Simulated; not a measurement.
The guess for Ge₄BC₃ was made by a generator: species swapped into a database cell of Al3GaN4 (P-43m, No. 215), with C on the Al sites, B on the Ga sites and Ge on the N sites. Its size is a rough estimate.

```cif
data_structure
_symmetry_space_group_name_H-M 'P 1'
_symmetry_Int_Tables_number 1
_cell_length_a 4.6387
_cell_length_b 4.6387
_cell_length_c 4.6387
_cell_angle_alpha 90.000
_cell_angle_beta 90.000
_cell_angle_gamma 90.000
_cell_volume 99.81
loop_
_atom_site_label
_atom_site_type_symbol
_atom_site_fract_x
_atom_site_fract_y
_atom_site_fract_z
_atom_site_occupancy
Ge1 Ge 0.74416 0.74416 0.25584 1
Ge2 Ge 0.74416 0.25584 0.74416 1
Ge3 Ge 0.25584 0.74416 0.74416 1
Ge4 Ge 0.25584 0.25584 0.25584 1
B1 B 0.00000 0.00000 0.00000 1
C1 C 0.50000 0.50000 0.00000 1
C2 C 0.50000 0.00000 0.50000 1
C3 C 0.00000 0.50000 0.50000 1
```

The calculation used DFT PBE, scalar-relativistic, plane waves, PAW. Cutoff 420 eV, Gaussian smearing, Γ-centred meshes. Cell and atoms relax first on a coarse mesh, the cell is then made exact in the group found at 0.06 to 0.08 Å, and last on a converged mesh; the steps can't lower the symmetry of their start. No spin polarisation.

A guess keeps its type if space group and coordination stay and the shape of the cell changes little (axis ratios within about 15 %, angles within 6°); the volume may change.

Problem. Does this structure survive the relaxation?

Solution. It keeps its type. The symmetry stays P-43m (No. 215). The volume per atom grows by 2.3 %, from 12.5 to 12.8 Å³. The shortest distance goes from 1.99 Å (Ge–C) to 2.02 Å (Ge–C). Counting neighbours within 15 % of an atom's shortest distance, the start has B 4, C 4, Ge 4 and the end B 4, C 4, Ge 4.

The zero of energy is the elements' standard structures at the same level; no fitted shifts are applied.

Problem. At what energy does it end?

Solution. +0.52 eV/atom. It can't be a ground state, since the elements alone are lower.

The last run used an 8×8×8 mesh for its 8-atom cell and Gaussian smearing of 0.10 eV. An odd number of electrons in the primitive cell allows no gap without spin; a larger cell or a magnetic state could open one. The cell is a metal run without spin; a magnetic state may lie lower. The reference form of C is held partly by dispersion forces, which this level lacks. Symmetry constrained the relaxation, so the result can be a saddle point. Another cell of the same search, in P6/mmm, lies 105 meV/atom lower, so this cell isn't the stable form at this level.

Time and hardware: 3 of the runs behind this (PBE cell relaxation; inputs of 8 to 16 atoms) took 20 s to 1.9 min of wall time each, on one thread of AMD EPYC 7R43 (Zen 3). Launch command: `dft run input.yaml --threads 1 --pin off --max-ram 2560MiB --backend cpu --events-out ev --progress --plain --runs-dir out`. The hosts were shared, so the times are rough. The program was a development build.
